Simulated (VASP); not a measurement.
Here is a VASP 6.6.1 calculation.

File INCAR:

```
PREC = Accurate ; ENCUT = 600
EDIFF = 1E-6 ; ISMEAR = 1
SIGMA = 0.1 ; LREAL = False
LASPH = True ; NELM = 120
ALGO = Fast ; ISIF = 3
LWAVE = False ; LCHARG = False
GGA = PE ; IVDW = 12
IBRION = 2 ; NSW = 40
EDIFFG = -0.005
```

KPOINTS

```
Automatic mesh
0
Gamma
  18 18 18
```

Contents of POSCAR:

```
VN
1.0
    0.0000000000      2.0400000000      2.0400000000
    2.0400000000      0.0000000000      2.0400000000
    2.0400000000      2.0400000000      0.0000000000
V N
1 1
Direct
    0.0000000000      0.0000000000      0.0000000000
    0.5000000000      0.5000000000      0.5000000000
```

Potentials or basis: VASP PAW PBE potentials, release 64 (V_sv, N).

Command:

```console
$ cat potpaw_PBE.64/V_sv/POTCAR potpaw_PBE.64/N/POTCAR > POTCAR
$ mpirun -np 1 vasp_std > vasp.out
```

(1) What does it give for the space group after relaxing (to 0.05 Å)?

(2) Estimate the dispersion energy per atom.

Results:

(1) Fm-3m (No. 225).

(2) -0.473 eV.

Caveat: the run has no spin polarisation.

The PBE+D3(BJ) cell relaxation behind this (2 atoms in its input) took 43 s of wall time on one MPI rank of Intel Xeon Platinum 8488C (Sapphire Rapids). The host was shared with other jobs.
